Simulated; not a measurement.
**Trial structures of Ga2AsN: starts and ends**

The calculation used DFT PBE, scalar-relativistic, plane waves, PAW. All cells share a 420 eV cutoff and Γ-centred k meshes spaced at most about 0.3 Å⁻¹ (about 0.25 or finer for metals, 2π included). No spin polarisation in the final relaxations.

Each guess was relaxed in cell and atoms at zero pressure, within the symmetry of its start. All energies are static (0 K, no zero-point motion). Coordination counts As or N atoms around Ga (for each partner element, those within 1.25 times its shortest distance or 1.15 times the sum of covalent radii, where it is the nearest in units of that sum or under 1.3; a plus sign parts groups by distance over the sum of covalent radii; a slash parts the counts of unlike sites). For orderings, «n of Z unlike» gives the unlike atoms among the Z nearest shared sites at the start, averaged over those sites.

```json
{"guess": "1", "made from": "As/N on zinc blende sites, 8.0 of 12 unlike", "start group": "P-4m2", "V start (Å³/atom)": "17.8", "end group": "P-4m2", "V end (Å³/atom)": "17.1", "coordination at the end": "Ga 4", "gap on mesh (eV)": "0", "E over the lowest end (meV/atom)": "0"}
{"guess": "2", "made from": "As/N on rock salt sites, 6.0 of 12 unlike", "start group": "R-3m", "V start (Å³/atom)": "17.8", "end group": "R-3m", "V end (Å³/atom)": "14.5", "coordination at the end": "Ga 6", "gap on mesh (eV)": "0", "E over the lowest end (meV/atom)": "329"}
{"guess": "3", "made from": "As/N on rock salt sites, 8.0 of 12 unlike", "start group": "P4/mmm", "V start (Å³/atom)": "17.8", "end group": "P4/mmm", "V end (Å³/atom)": "15.2", "coordination at the end": "Ga 2+4/4+2", "gap on mesh (eV)": "0", "E over the lowest end (meV/atom)": "615"}
{"guess": "4", "made from": "As/N on wurtzite sites, 6.0 of 12 unlike", "start group": "P3m1", "V start (Å³/atom)": "17.8", "end group": "?", "V end (Å³/atom)": "?", "coordination at the end": "?", "gap on mesh (eV)": "?", "E over the lowest end (meV/atom)": "?"}
```

Guess 4 as it starts:

```cif
data_structure
_symmetry_space_group_name_H-M 'P3m1'
_symmetry_Int_Tables_number 156
_cell_length_a 3.6998
_cell_length_b 3.6998
_cell_length_c 6.0105
_cell_angle_alpha 90.000
_cell_angle_beta 90.000
_cell_angle_gamma 120.000
_cell_volume 71.25
loop_
_atom_site_label
_atom_site_type_symbol
_atom_site_symmetry_multiplicity
_atom_site_Wyckoff_symbol
_atom_site_fract_x
_atom_site_fract_y
_atom_site_fract_z
_atom_site_occupancy
Ga1 Ga 1 c 0.66667 0.33333 0.00000 1
Ga2 Ga 1 a 0.00000 0.00000 0.50000 1
As1 As 1 a 0.00000 0.00000 0.87500 1
N1 N 1 c 0.66667 0.33333 0.37500 1
```

Task: Predict the end of this guess and its energy over the lowest end.

Result: It ends in As and N ordered on wurtzite sites, space group P3m1 (No. 156), with a = 3.625 Å, c = 6.096 Å, 17.3 Å³/atom and no gap; its coordination is Ga 4. It lies 35 meV/atom over the lowest end, above guess 1 and below guess 2. Counting As or N atoms around Ga, this end and the lowest (guess 1) both have Ga 4.

```yaml
crystal:
  lattice:
    - [3.62468, 0.00000, 0.00000]
    - [-1.81234, 3.13906, 0.00000]
    - [0.00000, 0.00000, 6.09638]
  atoms:
    - { symbol: Ga, position: [0.33333, 0.66667, 0.05023] }
    - { symbol: Ga, position: [0.66667, 0.33333, 0.45830] }
    - { symbol: As, position: [0.66667, 0.33333, 0.86802] }
    - { symbol: N, position: [0.33333, 0.66667, 0.37345] }
```

The zero of energy is the elements' standard structures at the same level (N₂ as a molecule); no fitted shifts are applied.

Task: Is the lowest end bound against the elements?

Result: Yes: its formation energy is −0.08 eV/atom. It lies below the elements, which doesn't yet make it stable against other compounds or structures.

The zero gap of P-4m2, P3m1 may come from the functional, which often closes small gaps. The reference form of As is held partly by dispersion forces, which this level lacks. Cells relaxed within their symmetry can be saddle points. A lower structure may well exist outside this small set. Some structure types and database cells were kept out of the candidates from the start, so a known form may be missing.

Time and hardware: 4 of the runs behind this (PBE cell relaxation; inputs of 4 atoms) took 45 s to 2.6 min of wall time each, on one thread of Intel Xeon 6975P-C (Granite Rapids). Launch command: `dft run input.yaml --threads 1 --pin off --max-ram 2560MiB --backend cpu --events-out ev --progress --plain --runs-dir out`. The hosts were shared, so the times are rough. The program was a development build.
